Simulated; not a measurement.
The calculation used DFT PBE, scalar-relativistic, plane waves, PAW. Settings: cutoff 420 eV, Γ-centred meshes spaced at most about 0.3 Å⁻¹, and about 0.25 Å⁻¹ or finer for metals (2π included), Gaussian smearing. No spin polarisation.

All energies are static (0 K, no zero-point motion).

Question: Which of these relaxed structures of Mg2NiS3 is the lowest in energy?
A. Space group I4/mmm (No. 139), tetragonal, a = 3.618 Å, c = 14.958 Å. Around Mg lie 6 S at 2.46–2.66 Å; Ni has 2 S at 2.36 Å and 4 S at 2.56 Å; S on a site of symmetry 4/mmm is surrounded by 2 Mg at 2.46 Å and 4 Ni at 2.56 Å; around S on a site of symmetry 4mm lie 1 Ni at 2.36 Å and 5 Mg at 2.56–2.66 Å.
B. Space group C2/c (No. 15), monoclinic, a = 15.135 Å, b = 3.735 Å, c = 7.354 Å, β = 104.1°. Around Mg lie 6 S at 2.45–2.65 Å; Ni is surrounded by 4 S at 2.27–2.31 Å; S on a site of symmetry 1 has 1 Ni at 2.31 Å and 5 Mg at 2.60–2.65 Å; S on a site of symmetry 2 is surrounded by 2 Ni at 2.27 Å and 2 Mg at 2.45 Å.

Answer: B. The other, A, lies 23 meV/atom higher. Counting S atoms around Mg and Ni (those within 1.25 times the shortest such distance or 1.15 times the sum of covalent radii): B has Mg 6, Ni 4; A has Mg 6, Ni 6. Origin: A, invented; B, invented, then shaken at random and relaxed again. Shaken at random and relaxed again, A falls into B, 23 meV/atom lower, so it is a saddle point or a shallow minimum.

For metals, differences of a few meV/atom aren't resolved. No Hubbard U is applied to the 3d shell of Ni. Cells without such a test can be saddle points. Some candidate types were left out of the draw beforehand, so a known form may be missing.
